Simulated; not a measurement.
NbSn, DFT, PBE, PAW with the program's default frozen-core files, scalar-relativistic, run on 1 thread of Intel(R) Xeon(R) Platinum 8375C CPU @ 2.90GHz (Ice Lake) on a shared host.

The structure comes from a relaxation in the same program, started in the L11 type. Whether it is a known phase or the ground state wasn't checked. The listed cell was then made from it by scaling, straining or moving an atom.

Command: `dft run input.yaml --threads 1 --pin off --max-ram 2048MiB --backend cpu --events-out ev --progress --plain --runs-dir out`

```yaml
crystal:
  lattice:
    - [1.5725394942, -0.9079061003, 4.7581416149]
    - [0.0, 1.8158122006, 4.7581416149]
    - [-1.5725394942, -0.9079061003, 4.7581416149]
  atoms:
    - { symbol: Nb, position: [0.0, 0.0, 0.0] }
    - { symbol: Sn, position: [0.5035411021, 0.5075727503, 0.4925264344] }
kpoints:
  mp_grid: { grid: [16, 16, 16] }
scf:
  occupations: { method: fermi_dirac, width: 0.03 }
hamiltonian:
  xc: pbe
  pseudopotentials: { kind: paw }
output:
  forces: true
  stress: true
  eigenvalues: true
  efg: { contact_densities: true }
```

Task: How large is the problem that the program sets up?

Result: 2052 irreducible k-points, 789 plane waves at Γ, 18 bands.

Task: Estimate the wall time and the peak memory.

Result: 82 s of wall time for 6 SCF iterations, with a peak of 1.7 GiB. Times on shared machines scatter by tens of per cent.
